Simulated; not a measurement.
Geometry optimisation: input, command and trajectory.

```yaml
crystal:
  lattice:
    - [6.64034064, 0.0, 0.0]
    - [0.0, 6.64034064, 0.0]
    - [0.0, 0.0, 6.64034064]
  atoms:
    - { symbol: Sc, position: [0.002997365, 0.0006932028, 0.4977518099] }
    - { symbol: Sc, position: [0.5014992138, 0.9964785572, 0.5069983109] }
    - { symbol: Sc, position: [0.7500054011, 0.2564142396, 0.2481109048] }
    - { symbol: Sc, position: [0.9988002611, 0.4927080506, 0.5006389598] }
    - { symbol: Sc, position: [0.2482476735, 0.751792539, 0.2505602445] }
    - { symbol: Sc, position: [0.4972730893, 0.5015547476, 0.5029709439] }
    - { symbol: Sc, position: [0.2527451341, 0.7503736102, 0.7507017306] }
    - { symbol: Sc, position: [0.7506704403, 0.7517630756, 0.7448322871] }
    - { symbol: Cu, position: [0.0066002312, 0.0027448111, 0.0022374057] }
    - { symbol: Cu, position: [0.500448003, 0.0034542314, 0.9992236522] }
    - { symbol: Cu, position: [8.4535e-06, 0.5010368407, 0.0035779769] }
    - { symbol: Cu, position: [0.2530206872, 0.2551526338, 0.2517836469] }
    - { symbol: Cu, position: [0.5008147342, 0.5007152798, 0.9973600848] }
    - { symbol: Cu, position: [0.2518317788, 0.2552848338, 0.7485631959] }
    - { symbol: Cu, position: [0.749689082, 0.7465891448, 0.2495376129] }
    - { symbol: Cu, position: [0.7504319932, 0.2554990087, 0.7507684923] }
  symmetry: { detect: false }
basis:
  ecutwfc: 420
kpoints:
  mp_grid: { grid: [2, 2, 2], shift: [0.5, 0.5, 0.5] }
hamiltonian:
  xc: pbe
scf:
  occupations: { method: gaussian, width: 0.1 }
  lower_state_search: "off"
output:
  forces: true
  stress: true
  eigenvalues: true
relax:
  adjacent_minimum: "off"
  f_tol: 0.04
  max_steps: 50
  cell: { stress_tol: 0.3 }
```

```bash
dft run input.yaml --threads 4 --pin off --max-ram 9216MiB --backend cpu --events-out ev --progress --plain --runs-dir out
```

These are results of an electronic-structure code, DFT PBE, scalar-relativistic, plane waves, PAW, not measurements.

Of 14 frames 9 are shown, positions in Å and forces in eV/Å; the SCF threshold varies from step to step. Steps run on the plane waves of an earlier cell, with a Pulay correction in the pressure. The basis is chosen afresh for the last frame, the zero of the energies, and at times for earlier ones too; energy and pressure can step there, also at an unchanged geometry. Where two frames share a geometry here, they differ by under 2 meV/atom and 0.3 GPa.

```xyz
16
Lattice="6.6403 0.0000 0.0000 0.0000 6.6403 0.0000 0.0000 0.0000 6.6403" Properties=species:S:1:pos:R:3:forces:R:3 pbc="T T T" step=1 free_energy_over_end_meV_per_atom=242.97 pressure_GPa=-2.24
Sc    0.0199    0.0046    3.3052    0.0174    1.0030   -0.0046
Sc    3.3301    6.6170    3.3666   -0.0456    1.2831   -0.2398
Sc    4.9803    1.7027    1.6475   -0.1256   -0.1928   -1.8343
Sc    6.6324    3.2717    3.3244    0.2331   -0.6796    0.0903
Sc    1.6484    4.9922    1.6638    0.0601   -0.0639   -1.8947
Sc    3.3021    3.3305    3.3399   -0.0200   -1.0435   -0.0644
Sc    1.6783    4.9827    4.9849   -0.2059   -0.0568    1.3589
Sc    4.9847    4.9920    4.9459    0.1725   -0.0847    2.4786
Cu    0.0438    0.0182    0.0149    0.0049    0.2682    0.0073
Cu    3.3231    0.0229    6.6352   -0.0735    0.2440   -0.0064
Cu    0.0001    3.3271    0.0238    0.0518   -0.2306   -0.0348
Cu    1.6801    1.6943    1.6719   -0.0075   -0.0691   -0.5017
Cu    3.3256    3.3249    6.6228   -0.0536   -0.2568    0.0227
Cu    1.6722    1.6952    4.9707   -0.0259   -0.0646    0.6743
Cu    4.9782    4.9576    1.6570    0.0253    0.0182   -0.1684
Cu    4.9831    1.6966    4.9854   -0.0076   -0.0741    0.1171
16
Lattice="6.6355 -0.0003 0.0022 -0.0003 6.5969 -0.0013 0.0022 -0.0013 6.5532" Properties=species:S:1:pos:R:3:forces:R:3 pbc="T T T" step=2 free_energy_over_end_meV_per_atom=158.39 pressure_GPa=-1.50
Sc    0.0227    0.0786    3.2613   -0.0128    0.2146    0.1951
Sc    3.3262    6.6675    3.3090   -0.0264    0.3217    0.0915
Sc    4.9692    1.6759    1.4770   -0.0470   -0.0825   -1.5708
Sc    6.6450    3.1968    3.2873    0.0466   -0.0803    0.2061
Sc    1.6539    4.9556    1.4945    0.0889   -0.0391   -0.8512
Sc    3.2999    3.2294    3.2936    0.0540   -0.2167    0.1706
Sc    1.6654    4.9468    5.0209   -0.0544    0.0253    0.3274
Sc    4.9927    4.9556    5.0747    0.0266   -0.0054    1.6454
Cu    0.0418    0.0433    0.0143    0.0720    0.3683   -0.0589
Cu    3.3163    0.0426    6.5482   -0.1436    0.3158   -0.0545
Cu    0.0043    3.2828    0.0184    0.1300   -0.3448   -0.0839
Cu    1.6782    1.6775    1.6054   -0.0074   -0.0573   -0.6256
Cu    3.3202    3.2781    6.5383   -0.1271   -0.3333   -0.0381
Cu    1.6697    1.6778    4.9640   -0.0271   -0.0509    0.6200
Cu    4.9769    4.9263    1.6282    0.0145    0.0336   -0.1895
Cu    4.9815    1.6780    4.9333    0.0130   -0.0690    0.2166
16
Lattice="6.7115 0.0004 0.0058 0.0004 6.4680 -0.0067 0.0058 -0.0067 6.4372" Properties=species:S:1:pos:R:3:forces:R:3 pbc="T T T" step=4 free_energy_over_end_meV_per_atom=74.30 pressure_GPa=0.45
Sc   -0.0358    0.0840    3.2411   -0.0985    0.0295    0.1492
Sc    3.4205    6.5585    3.2719    0.0573    0.0210    0.1233
Sc    5.0229    1.6218    1.1800    0.0162   -0.0406   -0.6345
Sc    6.6646    3.1424    3.2604   -0.0722    0.0139    0.1205
Sc    1.6946    4.8516    1.3652    0.0481   -0.0037   -0.0619
Sc    3.4155    3.1519    3.2702    0.0901   -0.0123    0.1414
Sc    1.6799    4.8484    4.9372   -0.0087    0.0231   -0.1160
Sc    5.0519    4.8613    5.3665   -0.0076    0.0348    0.5871
Cu    0.1668    0.1732   -0.0328    0.2944    0.3623   -0.1348
Cu    3.2159    0.1629    6.3822   -0.3322    0.3476   -0.1512
Cu    0.1341    3.0951   -0.0294    0.3087   -0.3654   -0.1368
Cu    1.6975    1.6386    1.5603    0.0092   -0.0330   -0.1394
Cu    3.2344    3.0832    6.3780   -0.3077   -0.3415   -0.1408
Cu    1.6792    1.6390    4.8770   -0.0249   -0.0279    0.1641
Cu    5.0383    4.8346    1.5951    0.0066    0.0203    0.1273
Cu    5.0505    1.6227    4.9048    0.0214   -0.0280    0.1028
16
Lattice="6.7625 0.0023 0.0153 0.0023 6.4151 -0.0081 0.0153 -0.0081 6.4449" Properties=species:S:1:pos:R:3:forces:R:3 pbc="T T T" step=5 free_energy_over_end_meV_per_atom=45.79 pressure_GPa=0.70
Sc   -0.0765    0.0697    3.2881   -0.1015    0.0053    0.0848
Sc    3.4951    6.4957    3.3428    0.0655   -0.0016    0.0861
Sc    5.0525    1.5649    1.1013   -0.0177   -0.1016   -0.3191
Sc    6.6731    3.1485    3.2322   -0.0586    0.0220   -0.0132
Sc    1.7385    4.8518    1.3559    0.0775    0.0600    0.0161
Sc    3.4996    3.1455    3.2746    0.0478   -0.0004    0.0429
Sc    1.6867    4.7725    4.9244   -0.0148   -0.0048   -0.0410
Sc    5.1027    4.7921    5.5575   -0.0218    0.0036    0.3345
Cu    0.2889    0.2595   -0.0950    0.2142    0.3180   -0.1366
Cu    3.1241    0.2547    6.2941   -0.2258    0.3184   -0.1528
Cu    0.2674    2.9734   -0.0126    0.2370   -0.3189   -0.0884
Cu    1.7321    1.5713    1.6941    0.0053    0.0721   -0.0622
Cu    3.1390    2.9550    6.3656   -0.2243   -0.3016   -0.1071
Cu    1.6728    1.6675    4.6970   -0.0323   -0.0472    0.1190
Cu    5.0681    4.8401    1.7048    0.0229    0.0035    0.1367
Cu    5.1143    1.6373    4.9213    0.0266   -0.0268    0.1002
16
Lattice="6.8662 -0.0005 0.0892 -0.0005 6.4734 -0.0305 0.0892 -0.0305 6.4110" Properties=species:S:1:pos:R:3:forces:R:3 pbc="T T T" step=7 free_energy_over_end_meV_per_atom=28.40 pressure_GPa=0.06
Sc   -0.0603    0.0592    3.3313   -0.0235    0.0304   -0.0785
Sc    3.6129    6.5502    3.5161    0.0238    0.0879   -0.1247
Sc    5.0572    1.3901    1.0838   -0.0391   -0.0734   -0.1137
Sc    6.7832    3.1879    3.0416    0.0406   -0.0373   -0.0617
Sc    1.9581    5.0151    1.3613    0.1005   -0.0323   -0.0806
Sc    3.6443    3.1611    3.2864   -0.0712   -0.0545    0.0197
Sc    1.6649    4.6944    4.8843   -0.0508    0.0410    0.1341
Sc    5.2302    4.7306    5.7577   -0.0525   -0.0138    0.0550
Cu    0.3762    0.3201   -0.1727    0.0458    0.0926    0.0271
Cu    3.1017    0.3339    6.1164   -0.0628    0.1272    0.0335
Cu    0.3738    2.8873    0.1099    0.0650   -0.1167    0.0153
Cu    1.8667    1.5308    1.7588    0.0273    0.0830    0.0431
Cu    3.1645    2.8771    6.2832    0.0163   -0.1229   -0.0013
Cu    1.6524    1.7710    4.5174   -0.0809   -0.0342    0.1980
Cu    5.1229    4.9719    1.9259    0.0207    0.0193   -0.0792
Cu    5.3284    1.7289    4.9338    0.0405    0.0037    0.0138
16
Lattice="6.7950 -0.0144 0.1276 -0.0144 6.4959 -0.0284 0.1276 -0.0284 6.4856" Properties=species:S:1:pos:R:3:forces:R:3 pbc="T T T" step=8 free_energy_over_end_meV_per_atom=20.89 pressure_GPa=-0.21
Sc   -0.0115    0.0562    3.2213    0.0678    0.0583   -0.0648
Sc    3.5767    6.5968    3.5887   -0.0368   -0.0069    0.0744
Sc    4.9293    1.3917    1.1014   -0.0394    0.0352    0.0273
Sc    6.7517    3.1976    3.0385    0.0675   -0.0405   -0.0293
Sc    2.1326    4.9818    1.3727    0.0965   -0.0835   -0.0641
Sc    3.6044    3.1492    3.4574   -0.0282   -0.0238    0.0591
Sc    1.5688    4.7378    5.0045   -0.0683   -0.0171    0.0246
Sc    5.1557    4.7652    5.8620   -0.0002    0.0124    0.0440
Cu    0.3605    0.3004   -0.0465    0.0566    0.0708    0.0816
Cu    3.0586    0.3606    6.1677   -0.0648    0.0489   -0.0410
Cu    0.3767    2.8704    0.1778    0.0602   -0.0387    0.0065
Cu    1.9416    1.5840    1.8022   -0.0107   -0.0270   -0.0246
Cu    3.1678    2.8637    6.2763   -0.0467   -0.0173   -0.0470
Cu    1.5317    1.7518    4.6274   -0.1130   -0.0218   -0.0117
Cu    5.0291    4.9672    1.9605    0.0617    0.0256   -0.0748
Cu    5.4139    1.7132    5.0052   -0.0025    0.0255    0.0394
16
Lattice="6.6366 -0.0287 0.2522 -0.0287 6.3292 -0.0202 0.2522 -0.0202 6.7615" Properties=species:S:1:pos:R:3:forces:R:3 pbc="T T T" step=10 free_energy_over_end_meV_per_atom=5.43 pressure_GPa=0.46
Sc    0.1325    0.0646    3.1229    0.0436    0.0323    0.0583
Sc    3.5473    6.3782    3.8040   -0.0006    0.0161   -0.1041
Sc    4.7175    1.5093    1.2521   -0.0524    0.0264    0.0199
Sc    6.7192    3.0957    3.3054    0.0625   -0.0489    0.0899
Sc    2.3175    4.7464    1.4180   -0.1142    0.0488    0.0357
Sc    3.5516    3.0666    3.7883   -0.0065    0.0189   -0.1264
Sc    1.4804    4.6953    5.3292    0.0261    0.0188    0.0031
Sc    5.0946    4.7077    6.1929   -0.1078    0.0248   -0.0536
Cu    0.3629    0.2873    0.2848    0.0299   -0.0684    0.0818
Cu    3.0909    0.3613    6.3970    0.0499   -0.0922   -0.0134
Cu    0.3601    2.8378    0.2960    0.0401    0.1094    0.0793
Cu    2.0213    1.5790    1.8319   -0.0084    0.0057    0.0342
Cu    3.1336    2.7765    6.4073   -0.0044    0.0038   -0.0001
Cu    1.3631    1.6042    4.9645   -0.0267   -0.0199   -0.0028
Cu    5.0825    4.7736    2.0058    0.0984   -0.0608   -0.0785
Cu    5.3996    1.5987    5.3579   -0.0294   -0.0150   -0.0231
16
Lattice="6.5981 -0.0140 0.3084 -0.0140 6.2272 -0.0067 0.3084 -0.0067 6.9138" Properties=species:S:1:pos:R:3:forces:R:3 pbc="T T T" step=11 free_energy_over_end_meV_per_atom=2.04 pressure_GPa=0.32
Sc    0.1718    0.0664    3.2084   -0.0621   -0.0900    0.0475
Sc    3.5733    6.2744    3.8661   -0.0144    0.0692   -0.0408
Sc    4.6862    1.5727    1.3281    0.0758   -0.0589   -0.1218
Sc    6.7552    3.0323    3.5202   -0.0858    0.0931    0.0075
Sc    2.3191    4.6804    1.4673    0.0828   -0.0421    0.0051
Sc    3.5403    3.0491    3.8564    0.0692   -0.0489    0.0708
Sc    1.5187    4.6729    5.4926   -0.0266    0.0373    0.0248
Sc    5.0700    4.6819    6.3081    0.1426   -0.0957    0.0003
Cu    0.3918    0.2716    0.4401   -0.0457   -0.0620   -0.1323
Cu    3.1908    0.3371    6.5219   -0.1738    0.1611    0.0327
Cu    0.3483    2.8708    0.3918    0.0963    0.0311    0.0295
Cu    2.0456    1.5538    1.8196   -0.0243    0.0743    0.1276
Cu    3.1471    2.7586    6.5315   -0.0190   -0.0771   -0.0277
Cu    1.3437    1.5463    5.1939   -0.0895   -0.0050    0.0526
Cu    5.2133    4.6573    1.9832    0.0100   -0.0019    0.0210
Cu    5.3418    1.5520    5.5364    0.0647    0.0156   -0.0968
16
Lattice="6.6121 -0.0078 0.3398 -0.0078 6.2314 -0.0043 0.3398 -0.0043 6.9325" Properties=species:S:1:pos:R:3:forces:R:3 pbc="T T T" step=14 free_energy_over_end_meV_per_atom=0.00 pressure_GPa=0.01
Sc    0.1614    0.0527    3.2356    0.0068    0.0094    0.0087
Sc    3.5837    6.2915    3.8793   -0.0178    0.0302   -0.0116
Sc    4.7296    1.5566    1.2962   -0.0090    0.0129   -0.0027
Sc    6.7743    3.0623    3.5694   -0.0035    0.0036    0.0156
Sc    2.3815    4.6822    1.4857    0.0087   -0.0058   -0.0057
Sc    3.5850    3.0525    3.8843   -0.0132   -0.0013   -0.0169
Sc    1.5515    4.6783    5.5281    0.0226   -0.0206   -0.0011
Sc    5.1322    4.6854    6.3331   -0.0057   -0.0278   -0.0241
Cu    0.4123    0.2408    0.4643    0.0103    0.0039   -0.0059
Cu    3.1837    0.3648    6.5413   -0.0135    0.0067    0.0178
Cu    0.4110    2.8857    0.4570    0.0092    0.0059    0.0063
Cu    2.0776    1.5642    1.8754   -0.0045   -0.0097    0.0093
Cu    3.1824    2.7626    6.5470   -0.0061   -0.0106   -0.0006
Cu    1.2977    1.5565    5.2519    0.0172    0.0095    0.0054
Cu    5.2444    4.6702    2.0026    0.0086   -0.0018    0.0034
Cu    5.3423    1.5624    5.5005   -0.0101   -0.0046    0.0022
```

Time: 58 s on 4 threads of Intel(R) Xeon(R) 6975P-C (Granite Rapids) (shared host), peak memory 1.1 GiB.

The k mesh is coarse.